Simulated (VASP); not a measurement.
# BP in VASP: single point with PBEsol+D4

Aim: the single point of BP with PBEsol+D4.

All numbers are computed with VASP 6.6.1; they aren't measurements. Logs are shortened: lines on timing, memory, paths and dates and some standing lists are left out, and cuts for length are marked.

### Step 1. The slab as given

The cell holds a slab with vacuum, 2 atoms: a = 3.189 Å, b = 3.189 Å, c = 21.400 Å, α = 90.00°, β = 90.00°, γ = 120.00°.

The cell was built by a generator and needn't be a form met in nature.

### Step 2. Single point, PBEsol+D4

INCAR reads:

```
ALGO = Normal
DIPOL = 0.5 0.5 0.651
EDIFF = 1E-6
ENCUT = 520
GGA = PS
IDIPOL = 3
ISIF = 2
ISMEAR = 0
IVDW = 13
LASPH = T
LCHARG = F
LDIPOL = T
LREAL = F
LWAVE = F
NBANDS = 11
NELM = 100
PREC = Accurate
SIGMA = 0.04
```

KPOINTS reads:

```
k-points
0
Gamma
  12 12 1
```

POSCAR reads:

```
BP
1.0
    3.1894747023      0.0000000000      0.0000000000
   -1.5947373512      2.7621661169      0.0000000000
    0.0000000000      0.0000000000     21.4000000000
B P
1 1
Direct
    0.3333333333      0.6666666667      0.6510493264
    0.0000000000      0.0000000000      0.6500358215
```

Potentials or basis: VASP PAW PBE potentials, release 64 (B, P).

On the command line:

```
cat potpaw_PBE.64/B/POTCAR potpaw_PBE.64/P/POTCAR > POTCAR
mpirun -np 1 vasp_std > vasp.out
```

OUTCAR:

```text
EDIFF = 1E-6
   ENCUT = 520
   GGA = PS
   ISIF = 2
   ISMEAR = 0
   IVDW = 13
   LASPH = T
   LREAL = F
   NELM = 100
   PREC = Accurate

 ion  position               nearest neighbor table
   1  0.333  0.667  0.651-   2 1.84   2 1.84   2 1.84
   2  0.000  0.000  0.650-   1 1.84   1 1.84   1 1.84

  LATTYP: Found a hexagonal cell.
 ALAT       =     3.1894747023
 C/A-ratio  =     6.7095688154

  Lattice vectors:

 A1 = (   3.1894747023,   0.0000000000,   0.0000000000)
 A2 = (  -1.5947373512,   2.7621661169,   0.0000000000)
 A3 = (   0.0000000000,   0.0000000000,  21.4000000000)

Analysis of symmetry for initial positions (statically):
=====================================================================
 Subroutine PRICEL returns:
 Original cell was already a primitive cell.

 Routine SETGRP: Setting up the symmetry group for a
 hexagonal supercell.

 Subroutine GETGRP returns: Found  6 space group operations
 (whereof  6 operations were pure point group operations)
 out of a pool of 24 trial point group operations.

The static configuration has the point symmetry C_3v.

Analysis of symmetry for dynamics (positions and initial velocities):
=====================================================================
 Subroutine PRICEL returns:
 Original cell was already a primitive cell.

 Routine SETGRP: Setting up the symmetry group for a
 hexagonal supercell.

 Subroutine GETGRP returns: Found  6 space group operations
 (whereof  6 operations were pure point group operations)
 out of a pool of 24 trial point group operations.

The dynamic configuration has the point symmetry C_3v.

 Subroutine INISYM returns: Found  6 space group operations
 (whereof  6 operations are pure point group operations),
 and found     1 'primitive' translations

----------------------------------------------------------------------------------------

                                     Primitive cell

  volume of cell :     188.5310

  direct lattice vectors                    reciprocal lattice vectors
     3.189474702  0.000000000  0.000000000     0.313531253  0.181017353  0.000000000
    -1.594737351  2.762166117  0.000000000     0.000000000  0.362034707  0.000000000
     0.000000000  0.000000000 21.400000000     0.000000000  0.000000000  0.046728972

  length of vectors
     3.189474702  3.189474702 21.400000000     0.362034707  0.362034707  0.046728972

  position of ions in fractional coordinates (direct lattice)
     0.333333333  0.666666667  0.651049326
     0.000000000  0.000000000  0.650035821

  ion indices of the primitive-cell ions
   primitive index   ion index
                 1           1
                 2           2

----------------------------------------------------------------------------------------

 KPOINTS: k-points

Automatic generation of k-mesh.
 Grid dimensions read from file:
 generate k-points for:   12   12    1

 Generating k-lattice:

  Cartesian coordinates                     Fractional coordinates (reciprocal lattice)
     0.026127604  0.015084779  0.000000000     0.083333333  0.000000000  0.000000000
     0.000000000  0.030169559  0.000000000     0.000000000  0.083333333  0.000000000
     0.000000000  0.000000000  0.046728972     0.000000000  0.000000000  1.000000000

  Length of vectors
     0.030169559  0.030169559  0.046728972

  Shift w.r.t. Gamma in fractional coordinates (k-lattice)
     0.000000000  0.000000000  0.000000000

 Subroutine IBZKPT returns following result:
 ===========================================

 Found     19 irreducible k-points:

 Following reciprocal coordinates:
            Coordinates               Weight
  0.000000  0.000000  0.000000      1.000000
  0.083333  0.000000  0.000000      6.000000
  0.166667  0.000000  0.000000      6.000000
  0.250000  0.000000  0.000000      6.000000
  0.333333 -0.000000  0.000000      6.000000
  0.416667  0.000000  0.000000      6.000000
[... 11 lines left out ...]
  0.333333  0.250000  0.000000     12.000000
  0.333333  0.333333  0.000000      2.000000
   k-points           NKPTS =     19   k-points in BZ     NKDIM =     19   number of bands    NBANDS=     11
   number of dos      NEDOS =    301   number of ions     NIONS =      2
   total plane-waves  NPLWV =  92160
   dimension x,y,z NGX =    24 NGY =   24 NGZ =  160
   dimension x,y,z NGXF=    48 NGYF=   48 NGZF=  320
   ions per type =               1   1
   NGX,Y,Z   is equivalent  to a cutoff of  12.51, 12.51, 12.43 a.u.
   NGXF,Y,Z  is equivalent  to a cutoff of  25.02, 25.02, 24.86 a.u.
 SYSTEM =  unknown system
   PREC   = accura    normal or accurate (medium, high low for compatibility)
   ISTART =      0    job   : 0-new  1-cont  2-samecut
   ICHARG =      2    charge: 1-file 2-atom 10-const
   ISPIN  =      1    spin polarized calculation?
   LNONCOLLINEAR =      F non collinear calculations
   LSORBIT =      F    spin-orbit coupling
   LASPH  =      T    aspherical Exc in radial PAW
   ENCUT  =  520.0 eV  38.22 Ry    6.18 a.u.   5.93  5.93 39.79*2*pi/ulx,y,z
   NELM   =    100;   NELMIN=  2; NELMDL= -5     # of ELM steps
   EDIFF  = 0.1E-05   stopping-criterion for ELM
   LREAL  =      F    real-space projection
   EDIFFG = 0.1E-04   stopping-criterion for IOM
   NSW    =      0    number of steps for IOM
   IBRION =     -1    ionic relax: 0-MD 1-quasi-New 2-CG
   NFREE  =      0    steps in history (QN), initial steepest desc. (CG)
   ISIF   =      2    stress and relaxation
   ISYM   =      2    0-nonsym 1-usesym 2-fastsym
   POTIM  = 0.5000    time-step for ionic-motion
   TEBEG  =    0.0;   TEEND  =   0.0 temperature during run
   PSTRESS=    0.0 pullay stress
   NELECT =       8.0000    total number of electrons
   NUPDOWN=      -1.0000    fix difference up-down
   EMIN   =  10.00;   EMAX   =-10.00  energy-range for DOS
   EFERMI =   0.00;   METHOD = LEGACY
   ISMEAR =     0;   SIGMA  =   0.04  broadening in eV -4-tet -1-fermi 0-gaus
   EFERMI_NEDOS =   21; number of points for ismear=-14 and -15
   IALGO  =     38    algorithm
   IMIX   =      4    mixing-type and parameters
     AMIX     =   0.40;   BMIX     =  1.00
     AMIX_MAG =   1.60;   BMIX_MAG =  1.00
  volume/ion in A,a.u.               =      94.27       636.13
  Fermi-wavevector in a.u.,A,eV,Ry     =   0.571010  1.079053  4.436217  0.326053
  Thomas-Fermi vector in A             =   1.611298
   LORBIT       =      0    0 simple, 1 ext, 2 COOP (PROOUT), +10 PAW based schemes
   GGA     = PS    functional components
   LHFCALC =     F    Hartree Fock is set to
   AEXX    =    0.0000 exact exchange contribution
   IVDW    =    13    specifies the selected vdW correction
   LEPSILON=     F    determine dielectric tensor
   LRPA    =     F    only Hartree local field effects (RPA)
 non-spin polarized calculation
 Gauss-broadening in eV      SIGMA  =   0.04
  energy-cutoff  :      520.00
  volume of cell :      188.53
 maximum number of plane-waves:      5120
 NGX is ok and might be reduce to    24
   NGX = 11   NGY = 11   NGZ = 79

 dipolmoment           0.000000      0.000000     -0.000000 electrons x Angstroem

 number of electron       8.0000000 magnetization

 dipolmoment           0.000000      0.000000      0.000586 electrons x Angstroem

 Free energy of the ion-electron system (eV)
  ---------------------------------------------------
  ext. energy  EPLUGINS =         0.00000000
  ---------------------------------------------------
  free energy    TOTEN  =       -12.70971338 eV

  energy without entropy =      -12.70971338  energy(sigma->0) =      -12.70971338

 E-fermi :  -3.4281     XC(G=0):  -2.0220

 val. band max:       -3.6307938468   @ k =   0.3333   0.3333   0.0000
 cond. band min:      -2.7707063991   @ k =   0.3333   0.3333   0.0000
 fundamental gap:      0.8600874477
 Fermi energy:        -3.4281412751

 k-point     1 :       0.0000    0.0000    0.0000
  band No.  band energies     occupation
      1     -17.4118      2.00000
      2      -7.8915      2.00000
      3      -5.2350      2.00000
      4      -5.2350      2.00000
      5       0.1782      0.00000
      6       1.0706      0.00000
      7       1.0706      0.00000
      8       1.3568      0.00000
      9       1.5653      0.00000
     10       2.2409      0.00000
     11       2.4574      0.00000

 k-point     2 :       0.0833    0.0000    0.0000
  band No.  band energies     occupation
      1     -17.3043      2.00000
      2      -7.7746      2.00000
      3      -5.7749      2.00000
      4      -5.4465      2.00000
      5       0.2954      0.00000
      6       0.8916      0.00000
      7       1.4909      0.00000
      8       1.5123      0.00000
      9       1.7069      0.00000
     10       2.5900      0.00000
     11       2.6417      0.00000

 k-point     3 :       0.1667    0.0000    0.0000
  band No.  band energies     occupation
      1     -16.9846      2.00000
      2      -7.4268      2.00000
      3      -7.0514      2.00000
      4      -5.9332      2.00000
      5       0.3675      0.00000
      6       0.7861      0.00000
      7       1.8904      0.00000
      8       2.1183      0.00000
      9       2.6839      0.00000
     10       2.9781      0.00000
     11       3.1716      0.00000
[... 197 lines left out ...]
 k-point    18 :       0.3333    0.2500    0.0000
  band No.  band energies     occupation
      1     -14.1569      2.00000
      2     -11.4839      2.00000
      3      -9.5606      2.00000
      4      -4.1486      2.00000
      5      -2.2973      0.00000
      6       2.9204      0.00000
      7       3.0428      0.00000
      8       4.4768      0.00000
      9       5.5939      0.00000
     10       6.4602      0.00000
     11       6.6186      0.00000

 k-point    19 :       0.3333    0.3333    0.0000
  band No.  band energies     occupation
      1     -13.8914      2.00000
      2     -11.5409      2.00000
      3     -10.0173      2.00000
      4      -3.6308      2.00000
      5      -2.7707      0.00000
      6       2.6643      0.00000
      7       3.7805      0.00000
      8       4.8640      0.00000
      9       6.1258      0.00000
     10       7.1753      0.00000
     11       7.2843      0.00000

------------------------ aborting loop because EDIFF is reached ----------------------------------------

 vacuum level on the upper side and lower side of the slab       (xc-potential included)        -0.084        -0.094

  DFT-D4 for vdW energy calculation

  Edisp (eV):   -0.14002

  FORCE on cell =-STRESS in cart. coord.  units (eV):
  Direction    XX          YY          ZZ          XY          YZ          ZX
  --------------------------------------------------------------------------------------
  -------------------------------------------------------------------------------------
  Total       0.21317     0.21317    -0.01113    -0.00000     0.00000    -0.00000
  in kB       1.81161     1.81161    -0.09461    -0.00000     0.00000    -0.00000
  external pressure =        1.18 kB  Pullay stress =        0.00 kB

 VOLUME and BASIS-vectors are now :
 -----------------------------------------------------------------------------
  energy-cutoff  :      520.00
  volume of cell :      188.53
      direct lattice vectors                 reciprocal lattice vectors
     3.189474702  0.000000000  0.000000000     0.313531253  0.181017353  0.000000000
    -1.594737351  2.762166117  0.000000000     0.000000000  0.362034707  0.000000000
     0.000000000  0.000000000 21.400000000     0.000000000  0.000000000  0.046728972

 POSITION                                       TOTAL-FORCE (eV/Angst)
 -----------------------------------------------------------------------------------
     -0.00000      1.84144     13.93246         0.000000     -0.000000     -0.056812
      0.00000      0.00000     13.91077        -0.000000      0.000000      0.056812
 -----------------------------------------------------------------------------------
    total drift:                                0.000000     -0.000000      0.000017

  FREE ENERGIE OF THE ION-ELECTRON SYSTEM (eV)
  ---------------------------------------------------
  free  energy   TOTEN  =       -12.8497284251 eV

  energy  without entropy=      -12.8497284251  energy(sigma->0) =      -12.84972843

 vacuum level on the upper side and lower side of the slab         1.397         1.381
```

It took 61 s on 1 thread of Intel Xeon Platinum 8259CL at 2.50GHz (Skylake/Cascade Lake), shared host; peak memory 0.3 GiB.

Results:

```
Free energy                : -12.8497 eV
Largest force              : 0.057 eV/Å
Band gap on the k mesh     : 0.86 eV, direct
Dispersion energy per atom : -0.070 eV
```

Forces in eV/Å, atoms in the order of the input:
```
B    0.000  0.000 -0.057
P    0.000  0.000  0.057
```

Caveat: the PAW data sets were made with another functional, which shifts forces and pressure a little.
